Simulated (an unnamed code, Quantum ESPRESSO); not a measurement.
# Charging Re(0001), 4 layers, one monolayer of S on fcc sites, part 2 of 6

Aim: potential against charge for Re(0001), 4 layers, one monolayer of S on fcc sites facing a metal electrode, and the capacitance that follows.

Quantum ESPRESSO 7.5; plane-wave DFT, PBE, GBRV ultrasoft pseudopotentials; geometry by the unnamed code with PAW datasets.

So far. Step 2 (Geometry from the unnamed code): The relaxation lowers the energy by 63 meV an atom. Held were the atoms numbered 1 and 2; the forces quoted are those on the free ones.

## 3. SCF with pw.x: charge -0.0198 e

ESM with bc3 puts vacuum below and a metal electrode at the cell's upper end, z = c/2, which holds the counter charge and sets the zero of potential. tot_charge counts missing electrons, so a negative value adds electrons. The energies and forces that the log prints for charged cells are not used here.

Level of this step: plane-wave DFT, PBE, GBRV ultrasoft pseudopotentials (Quantum ESPRESSO 7.5).

q0.in

```
&control
  prefix = 'q0'
  outdir = './out'
  pseudo_dir = './pseudo'
  calculation = 'scf'
  tprnfor = .true.
/
&system
  ibrav = 0
  nat = 5
  ntyp = 2
  ecutwfc = 40
  ecutrho = 200
  occupations = 'smearing'
  smearing = 'mv'
  degauss = 0.02
  assume_isolated = 'esm'
  esm_bc = 'bc3'
  tot_charge = -0.0198
/
&electrons
  conv_thr = 1e-08
  mixing_beta = 0.4
  electron_maxstep = 120
  mixing_mode = 'local-TF'
/
ATOMIC_SPECIES
  Re  186.2070  re_pbe_v1.2.uspp.F.UPF
  S   32.0600  s_pbe_v1.4.uspp.F.UPF
CELL_PARAMETERS angstrom
  2.75999999997399 0.00000000000000 0.00000000000000
  1.37999999998699 2.39023011442253 0.00000000000000
  0.00000000000000 0.00000000000000 24.68610000000000
ATOMIC_POSITIONS crystal
  Re  0.666666666667 0.666666666667 -0.132045654187
  Re  -0.000000000000 -0.000000000000 -0.041764078687
  Re  0.666666666667 0.666666666667 0.048762137712
  Re  -0.000000000000 -0.000000000000 0.142826492275
  S   0.333333333333 0.333333333333 0.212917075756
K_POINTS automatic
  12 12 1 0 0 0
```

On the command line:

```sh
> OMP_NUM_THREADS=1 mpirun -n 4 pw.x -nk 4 -in q0.in > q0.out
```

Log:

```text
Program PWSCF v.7.5 starts
[citation notice left out]

     Parallel version (MPI & OpenMP), running on       4 processor cores
     Number of MPI processes:                 4
     Threads/MPI process:                     1

     MPI processes distributed on     1 nodes
[...]
Current dimensions of program PWSCF are:
     Max number of different atomic species (ntypx) = 10
     Max number of k-points (npk) =  40000
     Max angular momentum in pseudopotentials (lmaxx) =  4
     Message from routine setup:
     using ibrav=0 with symmetry is DISCOURAGED, use correct ibrav instead

     K-points division:     npool     =       4
     Subspace diagonalization in iterative solution of the eigenvalue problem:
     a serial algorithm will be used

     G-vector sticks info
     --------------------
     sticks:   dense  smooth     PW     G-vecs:    dense   smooth      PW
     Sum         379     301     97                52571    37675    6947

     Using Slab Decomposition

     bravais-lattice index     =            0
     lattice parameter (alat)  =       5.2156  a.u.
     unit-cell volume          =    1099.0005 (a.u.)^3
     number of atoms/cell      =            5
     number of atomic types    =            2
     number of electrons       =        66.02
     number of Kohn-Sham states=           40
     kinetic-energy cutoff     =      40.0000  Ry
     charge density cutoff     =     200.0000  Ry
     scf convergence threshold =      1.0E-08
     mixing beta               =       0.4000
     number of iterations used =            8  local-TF  mixing
     Exchange-correlation=  SLA  PW   PBX  PBC
                           (   1   4   3   4   0   0   0)

     Effective Screening Medium Method
     =================================
     Boundary Conditions: Vacuum-Slab-Metal
     total charge in unit cell        =  -0.0198
     grid points for fit at edges     =        4

     celldm(1)=   5.215644  celldm(2)=   0.000000  celldm(3)=   0.000000
     celldm(4)=   0.000000  celldm(5)=   0.000000  celldm(6)=   0.000000

     crystal axes: (cart. coord. in units of alat)
               a(1) = (   1.000000   0.000000   0.000000 )
               a(2) = (   0.500000   0.866025   0.000000 )
               a(3) = (   0.000000   0.000000   8.944239 )

     reciprocal axes: (cart. coord. in units 2 pi/alat)
               b(1) = (  1.000000 -0.577350  0.000000 )
               b(2) = (  0.000000  1.154701  0.000000 )
               b(3) = (  0.000000  0.000000  0.111804 )

     PseudoPot. # 1 for Re read from file:
     ./pseudo/re_pbe_v1.2.uspp.F.UPF
     Pseudo is Ultrasoft + core correction, Zval = 15.0
     Generated by new atomic code, or converted to UPF format
     Using radial grid of  981 points,  8 beta functions with:
                l(1) =   0
                l(2) =   0
                l(3) =   1
                l(4) =   1
                l(5) =   2
                l(6) =   2
                l(7) =   3
                l(8) =   3
     Q(r) pseudized with  8 coefficients,  rinner =    1.150   1.150   1.150
                                                       1.150   1.150   1.150
                                                       1.150

     PseudoPot. # 2 for S  read from file:
     ./pseudo/s_pbe_v1.4.uspp.F.UPF
     Pseudo is Ultrasoft + core correction, Zval =  6.0
     Generated by new atomic code, or converted to UPF format
     Using radial grid of  907 points,  6 beta functions with:
                l(1) =   0
                l(2) =   0
                l(3) =   1
                l(4) =   1
                l(5) =   2
                l(6) =   2
     Q(r) pseudized with  8 coefficients,  rinner =    1.300   1.300   1.300
                                                       1.300   1.300

     atomic species   valence    mass     pseudopotential
     Re               15.00   186.20700     Re( 1.00)
     S                 6.00    32.06000     S ( 1.00)

      6 Sym. Ops. (no inversion) found

   Cartesian axes

     site n.     atom                  positions (alat units)
         1        Re     tau(   1) = (   1.0000000   0.5773503  -1.1810479  )
         2        Re     tau(   2) = (  -0.0000000  -0.0000000  -0.3735479  )
         3        Re     tau(   3) = (   1.0000000   0.5773503   0.4361402  )
         4        Re     tau(   4) = (   0.0000000   0.0000000   1.2774743  )
         5        S      tau(   5) = (   0.5000000   0.2886751   1.9043812  )

     number of k points=    19  Marzari-Vanderbilt smearing, width (Ry)=  0.0200
                       cart. coord. in units 2pi/alat
        k(    1) = (   0.0000000   0.0000000   0.0000000), wk =   0.0138889
        k(    2) = (   0.0000000   0.0962250   0.0000000), wk =   0.0833333
        k(    3) = (   0.0000000   0.1924501   0.0000000), wk =   0.0833333
        k(    4) = (   0.0000000   0.2886751   0.0000000), wk =   0.0833333
        k(    5) = (   0.0000000   0.3849002   0.0000000), wk =   0.0833333
        k(    6) = (   0.0000000   0.4811252   0.0000000), wk =   0.0833333
        k(    7) = (   0.0000000  -0.5773503   0.0000000), wk =   0.0416667
        k(    8) = (   0.0833333   0.1443376   0.0000000), wk =   0.0833333
        k(    9) = (   0.0833333   0.2405626   0.0000000), wk =   0.1666667
        k(   10) = (   0.0833333   0.3367877   0.0000000), wk =   0.1666667
[...]
k(   19) = (   0.3333333  -0.5773503   0.0000000), wk =   0.0277778

     Dense  grid:    52571 G-vectors     FFT dimensions: (  24,  24, 216)

     Smooth grid:    37675 G-vectors     FFT dimensions: (  24,  24, 192)

     Initial potential from superposition of free atoms

     starting charge      63.9998, renormalised to      66.0198

     negative rho (up, down):  5.211E-01 0.000E+00
     Starting wfcs are   56 randomized atomic wfcs

     Self-consistent Calculation

     iteration #  1     ecut=    40.00 Ry     beta= 0.40
     Davidson diagonalization with overlap
     c_bands:  1 eigenvalues not converged
     ethr =  1.00E-02,  avg # of iterations =  5.6

     negative rho (up, down):  5.176E-01 0.000E+00

     total energy              =    -787.38305258 Ry
     estimated scf accuracy    <     380.58021881 Ry

     iteration #  2     ecut=    40.00 Ry     beta= 0.40
[...]
total energy              =    -786.72437619 Ry
     estimated scf accuracy    <       7.99957124 Ry

     iteration #  9     ecut=    40.00 Ry     beta= 0.40
[...]
negative rho (up, down):  5.400E-01 0.000E+00

[...]
total energy              =    -786.65826597 Ry
     estimated scf accuracy    <       4.62732131 Ry

     iteration # 10     ecut=    40.00 Ry     beta= 0.40
[...]
negative rho (up, down):  5.319E-01 0.000E+00

[...]
total energy              =    -786.50811765 Ry
     estimated scf accuracy    <       3.14165270 Ry

     iteration # 11     ecut=    40.00 Ry     beta= 0.40
[...]
negative rho (up, down):  5.364E-01 0.000E+00

[...]
total energy              =    -786.64310023 Ry
     estimated scf accuracy    <       2.34475379 Ry

     iteration # 12     ecut=    40.00 Ry     beta= 0.40
[...]
negative rho (up, down):  5.301E-01 0.000E+00

[...]
total energy              =    -786.60199085 Ry
     estimated scf accuracy    <       2.37006046 Ry

[... 27 further iterations ...]
     iteration # 40     ecut=    40.00 Ry     beta= 0.40
[...]
negative rho (up, down):  5.319E-01 0.000E+00

[...]
total energy              =    -786.63525833 Ry
     estimated scf accuracy    <       0.00000060 Ry

     iteration # 41     ecut=    40.00 Ry     beta= 0.40
[...]
negative rho (up, down):  5.319E-01 0.000E+00

[...]
total energy              =    -786.63525261 Ry
     estimated scf accuracy    <       0.00000036 Ry

     iteration # 42     ecut=    40.00 Ry     beta= 0.40
[...]
negative rho (up, down):  5.319E-01 0.000E+00

[...]
total energy              =    -786.63522205 Ry
     estimated scf accuracy    <       0.00000052 Ry

     iteration # 43     ecut=    40.00 Ry     beta= 0.40
[...]
negative rho (up, down):  5.319E-01 0.000E+00

[...]
total energy              =    -786.63523841 Ry
     estimated scf accuracy    <       0.00000019 Ry

     iteration # 44     ecut=    40.00 Ry     beta= 0.40
[...]
negative rho (up, down):  5.319E-01 0.000E+00

[...]
total energy              =    -786.63523423 Ry
     estimated scf accuracy    <       0.00000051 Ry

     iteration # 45     ecut=    40.00 Ry     beta= 0.40
[...]
negative rho (up, down):  5.319E-01 0.000E+00

[...]
total energy              =    -786.63522559 Ry
     estimated scf accuracy    <       0.00000036 Ry

     iteration # 46     ecut=    40.00 Ry     beta= 0.40
[...]
negative rho (up, down):  5.319E-01 0.000E+00

[...]
total energy              =    -786.63522947 Ry
     estimated scf accuracy    <       0.00000015 Ry

     iteration # 47     ecut=    40.00 Ry     beta= 0.40
[...]
negative rho (up, down):  5.319E-01 0.000E+00

[...]
total energy              =    -786.63522573 Ry
     estimated scf accuracy    <       0.00000007 Ry

     iteration # 48     ecut=    40.00 Ry     beta= 0.40
[...]
negative rho (up, down):  5.319E-01 0.000E+00

[...]
total energy              =    -786.63522872 Ry
     estimated scf accuracy    <       0.00000003 Ry

     iteration # 49     ecut=    40.00 Ry     beta= 0.40
[...]
negative rho (up, down):  5.319E-01 0.000E+00

[...]
End of self-consistent calculation

          k = 0.0000 0.0000 0.0000 (  4665 PWs)   bands (ev):

   -81.5979 -81.1383 -81.0834 -81.0249 -43.7123 -43.3787 -43.0126 -43.0126
   -42.9843 -42.5369 -42.5086 -42.5086 -42.4274 -42.4274 -42.3343 -42.3343
   -18.0636 -10.6108  -9.7696  -8.5121  -7.7465  -5.1795  -3.8867  -3.8867
    -3.8698  -3.0828  -2.8729  -2.8729  -2.8216  -2.6323  -2.6323  -2.1215
    -2.1215  -1.0683  -1.0683  -0.9932  -0.1797  -0.1797   0.9967   1.0015

          k = 0.0000 0.0962 0.0000 (  4677 PWs)   bands (ev):

   -81.5928 -81.1326 -81.0782 -81.0212 -43.6963 -43.3648 -43.0851 -43.0279
   -42.9793 -42.5821 -42.5439 -42.5259 -42.4709 -42.4413 -42.3897 -42.3463
   -17.9173 -10.3389  -9.5126  -8.2527  -7.4628  -5.2621  -4.3035  -3.8640
    -3.7173  -3.3507  -3.1921  -2.8144  -2.7783  -2.6555  -2.4291  -2.1611
    -1.9287  -1.5522  -1.2448  -1.2020  -0.2594  -0.2150   0.9830   1.0405

          k = 0.0000 0.1925 0.0000 (  4703 PWs)   bands (ev):

   -81.5788 -81.1172 -81.0635 -81.0111 -43.6533 -43.3375 -43.2518 -43.0695
   -42.9979 -42.7328 -42.6573 -42.5751 -42.5726 -42.4892 -42.4796 -42.3793
   -17.4930  -9.5900  -8.8315  -7.6228  -6.7366  -5.7884  -4.6154  -4.3772
    -3.8972  -3.7170  -3.3964  -3.2188  -2.9783  -2.3530  -2.1442  -2.1085
    -1.9041  -1.6651  -1.5486  -1.0331  -0.4262  -0.3519   0.9029   0.9157

          k = 0.0000 0.2887 0.0000 (  4697 PWs)   bands (ev):

   -81.5596 -81.0961 -81.0430 -80.9979 -43.5990 -43.5074 -43.2707 -43.1257
   -43.0880 -42.9204 -42.8266 -42.7206 -42.6348 -42.5361 -42.5317 -42.4246
   -16.8339  -8.6365  -8.0645  -7.2846  -6.4746  -6.1554  -5.0223  -4.7944
    -4.3513  -3.9905  -3.5659  -3.4709  -3.1827  -2.6279  -2.4648  -1.9433
    -1.3828  -1.1086  -0.8216  -0.4132  -0.0905   0.1425   0.9652   1.0240

          k = 0.0000 0.3849 0.0000 (  4721 PWs)   bands (ev):

   -81.5404 -81.0748 -81.0214 -80.9857 -43.7367 -43.5535 -43.2807 -43.2503
   -43.1813 -43.0713 -42.9724 -42.7728 -42.6956 -42.5835 -42.5818 -42.4700
   -16.0225  -8.6669  -7.5339  -7.3996  -6.8075  -6.2871  -5.3597  -5.1246
    -4.7940  -4.2789  -3.8265  -3.0627  -2.7747  -2.5392  -2.1436  -1.7931
    -0.8644  -0.1143   0.2627   0.3013   0.9885   1.2501   1.4851   1.6028

          k = 0.0000 0.4811 0.0000 (  4715 PWs)   bands (ev):

   -81.5263 -81.0592 -81.0042 -80.9780 -43.8993 -43.5555 -43.3890 -43.3329
   -43.2216 -43.1965 -42.9722 -42.7802 -42.7392 -42.6286 -42.6212 -42.5033
   -15.2382  -9.5746  -7.5227  -7.3036  -7.0848  -6.5790  -5.7121  -5.2496
    -4.9314  -4.3521  -4.1103  -2.9333  -2.3503  -2.1652  -1.7584  -0.7573
    -0.4582   0.8893   0.9941   1.4977   1.8554   2.3621   2.4304   2.5435

[...]
the Fermi energy is    -1.1015 ev

!    total energy              =    -786.63522328 Ry
     estimated scf accuracy    <          6.0E-09 Ry
     smearing contrib. (-TS)   =      -0.00140136 Ry
     internal energy E=F+TS    =    -786.63382192 Ry

     The total energy is F=E-TS. E is the sum of the following terms:
     one-electron contribution =  -88927.37914707 Ry
     hartree contribution      =   44449.43449605 Ry
     xc contribution           =    -218.84286868 Ry
     ewald contribution        =   43910.15369778 Ry

     convergence has been achieved in  49 iterations

     negative rho (up, down):  5.319E-01 0.000E+00

     Forces acting on atoms (cartesian axes, Ry/au):

     atom    1 type  1   force =     0.00000000    0.00000000    0.02454015
     atom    2 type  1   force =     0.00000000    0.00000000   -0.02435687
     atom    3 type  1   force =     0.00000000    0.00000000   -0.00015191
     atom    4 type  1   force =     0.00000000    0.00000000   -0.00041797
     atom    5 type  2   force =     0.00000000    0.00000000    0.00028493

     Total force =     0.034580     Total SCF correction =     0.000628

[...]
=------------------------------------------------------------------------------=
   JOB DONE.
=------------------------------------------------------------------------------=
[...]
```

Read from the output:

| Quantity | Value |
| --- | --- |
| Fermi energy | -1.101 eV |
| vacuum line at the lower end of the cell, over the Fermi level | 5.084 eV |
| slope of the potential above | -0.5423 eV/Å |
| vacuum line at the upper end of the cell, over the Fermi level | 1.102 eV |

The potential energy, planar mean oscillates, so the rows of the table below give means over windows of 2.29 Å about each position, cut where the curve ends. Its maxima inside the range that stand out by 2 % of the span (Å: eV): -2.2: -2.22, 0.1: -2.21, 2.4: -1.64, 4.5: -7.12, 7.2: 3.72. Its minima: -3.1: -14.5, -1.1: -14.7, 1.4: -14.7, 3.8: -15.6, 5.3: -20.5.

Electrostatic potential energy of an electron; zero at the Fermi level. Potential energy, planar mean against z; means over each step:

```
 z (Å)  potential energy, planar mean (eV)
-11.20                                5.08
 -8.91                                5.08
 -6.62                                5.03
 -4.33                               -3.33
 -2.04                               -9.98
  0.25                               -9.95
  2.54                               -9.62
  4.83                               -12.9
  7.12                                2.91
  9.41                                2.69
 11.70                                1.62
```

The run needed 49 iterations to bring the estimated error under 1e-08 Ry.

Inside the slab this potential holds the local part of the pseudopotentials, which can be repulsive at the nuclei; only its value in the vacuum has a meaning of its own.

Gauss's law asks for a slope of 180.95 q/A = -0.543 eV/Å in the gap; the run gives -0.542.

(Continued in part 3 of 6.)

[Logs are printed without paths, hosts, clocks, repeated set-up lines and the standing remarks that a program may print on its own settings, such as how far it seeks lower states.]

[Hosts, paths, dates, database ids (printed as entryN), source tags and the programs' standing remarks are cut or masked in the printed files.]

[Maps of the electrostatic potential energy from the unnamed code leave out the sawtooth potential of an applied field or a dipole correction, so their vacuum need not be flat; planar profiles and work functions include it.]
